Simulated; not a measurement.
# Calculated with an electronic-structure code: FeN, relaxation

Input:

```yaml
crystal:
  lattice:
    - [2.25411223, 2.25411223, 0.0]
    - [-2.25411223, 2.25411223, 0.0]
    - [0.0, 0.0, 4.50822446]
  atoms:
    - { symbol: Fe, position: [0.0, 0.0, 0.0], spin: -3.3 }
    - { symbol: Fe, position: [0.5, 0.5, 0.5], spin: 3.3 }
    - { symbol: "N", position: [0.5, 0.0, 0.25] }
    - { symbol: "N", position: [0.0, 0.5, 0.75] }
kpoints:
  mp_grid: { grid: [6, 6, 4], shift: [0, 0, 0] }
magnetization:
  spin_polarized: true
scf:
  occupations: { method: fermi_dirac }
hamiltonian:
  pseudopotentials: { kind: paw }
  xc: r2scan
  hubbard: { sites: [{ species: Fe, l: d, u_eff: 3.0 }], double_counting: amf }
basis:
  ecutwfc: 500
output:
  forces: true
  stress: true
  eigenvalues: true
relax:
  max_steps: 40
  cell: {}
```

The command:

```bash
dft run input.yaml --threads 1 --pin off --max-ram 2560MiB --backend cpu --events-out ev --progress --plain --runs-dir out
```

Origin of the cell: a known structure type with other elements, at an estimated volume, so it need not be a known compound.

The smearing width isn't typed, so it takes its default of 0.1 eV.

Output (shortened):

```
SCF iter   1: F=—  HF=-9740.817694 eV  Δρ=4.18e-2  dr2=1.67e0  dr2_τ=9.31e-2  dr2_m=3.74e-1  M=0.000 μB ∫|m|=6.684 μB
SCF iter   2: F=—  HF=-9740.855070 eV  Δρ=2.85e-2  dr2=1.09e0  dr2_τ=1.01e-2  dr2_m=1.20e-1  M=0.000 μB ∫|m|=7.080 μB  defer=13  κ⁻¹=1.0e0(r=1)
SCF iter   3: F=—  HF=-9741.092645 eV  Δρ=1.81e-2  dr2=4.01e-1  dr2_τ=1.29e-2  dr2_m=1.84e-2  M=0.000 μB ∫|m|=6.940 μB  defer=13  κ⁻¹=2.8e-1(r=2)
SCF iter   4: F=—  HF=-9741.522874 eV  Δρ=8.05e-3  dr2=6.38e-2  dr2_τ=1.26e-3  dr2_m=1.52e-3  M=0.000 μB ∫|m|=7.088 μB  defer=17  κ⁻¹=1.1e-2(r=3)
SCF iter   5: F=—  HF=-9741.737620 eV  Δρ=7.33e-3  dr2=2.40e-2  dr2_τ=7.63e-4  dr2_m=1.64e-2  M=0.000 μB ∫|m|=7.241 μB  defer=17  κ⁻¹=5.8e-4(r=4)
SCF iter   6: F=—  HF=-9741.802238 eV  Δρ=2.76e-3  dr2=6.59e-3  dr2_τ=8.78e-5  dr2_m=1.62e-3  M=0.000 μB ∫|m|=7.281 μB  defer=17  κ⁻¹=1.3e-5(r=5)
SCF iter   7: F=—  HF=-9741.874488 eV  Δρ=1.43e-3  dr2=1.02e-3  dr2_τ=2.31e-5  dr2_m=4.49e-4  M=0.000 μB ∫|m|=7.300 μB  defer=17
SCF iter   8: F=—  HF=-9741.924748 eV  Δρ=1.97e-3  dr2=3.87e-4  dr2_τ=1.87e-5  dr2_m=1.31e-3  M=0.000 μB ∫|m|=7.320 μB  defer=17  κ⁻¹=1.0e0(r=1)
SCF iter   9: F=—  HF=-9741.961428 eV  Δρ=2.66e-3  dr2=7.07e-4  dr2_τ=5.03e-5  dr2_m=2.65e-3  M=0.000 μB ∫|m|=7.352 μB  defer=17  κ⁻¹=4.2e-1(r=2)
SCF iter  10: F=—  HF=-9741.962531 eV  Δρ=2.64e-3  dr2=6.35e-4  dr2_τ=4.91e-5  dr2_m=2.62e-3  M=0.000 μB ∫|m|=7.353 μB  defer=16  κ⁻¹=1.2e-3(r=3)
SCF iter  11: F=—  HF=-9741.984992 eV  Δρ=1.01e-3  dr2=9.49e-5  dr2_τ=6.92e-6  dr2_m=3.46e-4  M=0.000 μB ∫|m|=7.406 μB  defer=16  κ⁻¹=6.6e-5(r=4)
SCF iter  12: F=—  HF=-9741.986120 eV  Δρ=4.83e-4  dr2=3.05e-5  dr2_τ=1.76e-6  dr2_m=6.59e-5  M=0.000 μB ∫|m|=7.418 μB  defer=16  κ⁻¹=5.2e-5(r=5)
SCF iter  13: F=—  HF=-9741.986505 eV  Δρ=3.00e-4  dr2=1.38e-5  dr2_τ=6.28e-7  dr2_m=2.58e-5  M=0.000 μB ∫|m|=7.420 μB  defer=16  κ⁻¹=5.1e-5(r=6)
SCF iter  14: F=—  HF=-9741.986733 eV  Δρ=1.29e-4  dr2=2.18e-6  dr2_τ=2.31e-7  dr2_m=5.99e-6  M=0.000 μB ∫|m|=7.420 μB  defer=16  κ⁻¹=3.2e-5(r=7)
SCF iter  15: F=—  HF=-9741.986737 eV  Δρ=7.37e-5  dr2=4.04e-7  dr2_τ=6.80e-8  dr2_m=1.90e-6  M=0.000 μB ∫|m|=7.420 μB  defer=14  κ⁻¹=3.1e-5(r=8)
SCF iter  16: F=—  HF=-9741.986749 eV  Δρ=1.47e-5  dr2=1.55e-8  dr2_τ=2.26e-9  dr2_m=7.67e-8  M=0.000 μB ∫|m|=7.419 μB  κ⁻¹=1.1e-5(r=8)
SCF iter  17: F=-9741.986750 eV  HF=-9741.986750 eV  Δρ=9.37e-6  dr2=7.20e-9  dr2_τ=9.62e-10  dr2_m=3.19e-8  M=0.000 μB ∫|m|=7.419 μB
relax step   1: F+E_penalty+E_count = -9741.986750 eV  Δ(F+E_penalty+E_count) = +0.000e0 eV  max|allowed force component| = 2.602e-17 eV/Å  Δτ_max = 0.0000 Å  P = -6.813 GPa  Ω = 45.813 Å³  ( […]
relax step   2: F+E_penalty+E_count = -9742.021033 eV  Δ(F+E_penalty+E_count) = -3.428e-2 eV  max|allowed force component| = 2.168e-17 eV/Å  Δτ_max = 0.0000 Å  P = -3.644 GPa  Ω = 44.819 Å³ […]
relax step   3: F+E_penalty+E_count = -9742.034903 eV  Δ(F+E_penalty+E_count) = -1.387e-2 eV  max|allowed force component| = 1.735e-17 eV/Å  Δτ_max = 0.0000 Å  P = +0.122 GPa  Ω = 43.723 Å³ […]
relax step   4: F+E_penalty+E_count = -9742.034918 eV  Δ(F+E_penalty+E_count) = -1.423e-5 eV  max|allowed force component| = 2.429e-17 eV/Å  Δτ_max = 0.0000 Å  P = +0.042 GPa  Ω = 43.742 Å³ […]
relax step   5: F+E_penalty+E_count = -9742.034907 eV  Δ(F+E_penalty+E_count) = +1.069e-5 eV  max|allowed force component| = 1.735e-17 eV/Å  Δτ_max = 0.0000 Å  P = -0.002 GPa  Ω = 43.753 Å³ […]
relax step   6: F+E_penalty+E_count = -9742.032904 eV  Δ(F+E_penalty+E_count) = +2.003e-3 eV  max|allowed force component| = 2.949e-17 eV/Å  Δτ_max = 0.0000 Å  P = -0.039 GPa  Ω = 43.753 Å³  stress off target by 4.61e-2 GPa […]
SCF 10 converged in 2 iterations: F = -9743.115297 eV  dr2 = 6.79e-11
SCF converged after 11 iterations
Stability not checked: this state was not tested for a lower state beside it, because the mixer in use, unlike msr1, does not test its closes by its own steps (another_mixer; see scf.mixing.algorithm and scf.lower_state_search)
Magnetization: 0.0000 μB (21.0000 up, 21.0000 down)
Absolute magnetization: 7.2039 μB (∫|ρ↑−ρ↓|, with the PAW one-centre terms)
Spin contamination: 3.6399 ħ² per cell (⟨S²⟩ above its minimum at these occupations)
Per-site moments (μB) at R_I (Å): [(-3.143358, 0.793025), (3.143358, 0.793025), (4.991e-16, 0.793025), (-5.792e-16, 0.793025)]
Free energy (F): -9742.032904 eV
Harris-Foulkes:  -9742.032904 eV  (|F-HF|=3.64e-12)
Internal energy: -9742.010391 eV  (E = F + TS)
E sigma→0 (E₀):  -9742.021647 eV
Entropy (-TS):   -0.022513 eV (-5.628 meV/atom)
Fermi energy:    12.661161 eV
--- Per-component energies (eV) ---
  E_band       = -668.405255
  E_kinetic    = 944.229010
  E_local      = -5540.732441  (includes V_loc(G=0)·N_el)
  E_nonlocal   = 540.285420
  E_hartree    = 2264.811792
  E_xc         = -341.738948
  E_vxc        = -498.669564  (∫ρ·V_xc dr)
  E_hubbard    = -0.074354  (on-site DFT+U / exact-exchange correction)
  E_vhub       = -0.148709  (the Hubbard potential's part of the band-sum identity)
  E_paw        = -3013.227813  (= ΣΔE_a)
  E_vpaw       = -676.174961  (= ΣTr[D̂ρ^β])
  E_aug_tail   = 0.000639  (compensation charges beyond the density's cutoff)
  E_vtau       = 33.181870  (kinetic-family band-sum trace: ∫τ·v_τ [+ j·A + Jᵃ·Aᵃ] dr)
  E_ewald      = -4594.925616
  E_core_change = -0.638079  (= ΣΔE_core)
  E_smearing   = -0.022513  (= −TS)
  Σ components = -9742.032904   (vs F -9742.032904, Δ=0.00e0)
DFT+U double counting: amf (around mean field; hamiltonian.hubbard.double_counting)
--- Forces (eV/Å), atoms counted from 1 ---
  atom   1  Fe     0.000000    -0.000000     0.000000
  atom   2  Fe     0.000000    -0.000000     0.000000
  atom   3  N     -0.000000     0.000000     0.000000
  atom   4  N     -0.000000     0.000000    -0.000000
  max |Σ_I F_I| component: 1.04e-16 eV/Å
--- Stress (GPa, compression-positive) ---
       -0.046088       0.000000      -0.000000
        0.000000      -0.046088       0.000000
       -0.000000       0.000000      -0.024659
  P = ⅓ Tr σ = -0.0389 GPa (-0.389 kbar)
--- Relaxed structure (5 steps of the walk, 5 accepted, 1 SCFs on fresh bases) ---
  F+E_penalty+E_count = -9742.032904 eV   max|allowed force component| = 2.949e-17 eV/Å   (the final SCF, on the basis selected at the relaxed cell)
  cell:  # Å, volume = 43.7526 Å³
    - [2.209823, 2.209823, 0.0]
    - [-2.209823, 2.209823, 0.0]
    - [0.0, 0.0, 4.479800]
  atoms:
    - { symbol: Fe, position: [0.0, 3.108e-102, 0.0] }
    - { symbol: Fe, position: [0.5, 0.5, 0.5] }
    - { symbol: N, position: [0.5, 0.0, 0.250000] }
    - { symbol: N, position: [0.0, 0.5, 0.75] }
```

Caveats: one start, so the magnetic state may not be the lowest; the end state was compared with a single point and may differ; the k mesh is coarse if the cell is a metal; the relaxation held the start's symmetry, so the end may be a saddle point.

The run took 10 min on 1 thread of Intel(R) Xeon(R) 6975P-C (Granite Rapids), with other jobs on the host, peak memory 1.1 GiB, from the program's own first density.
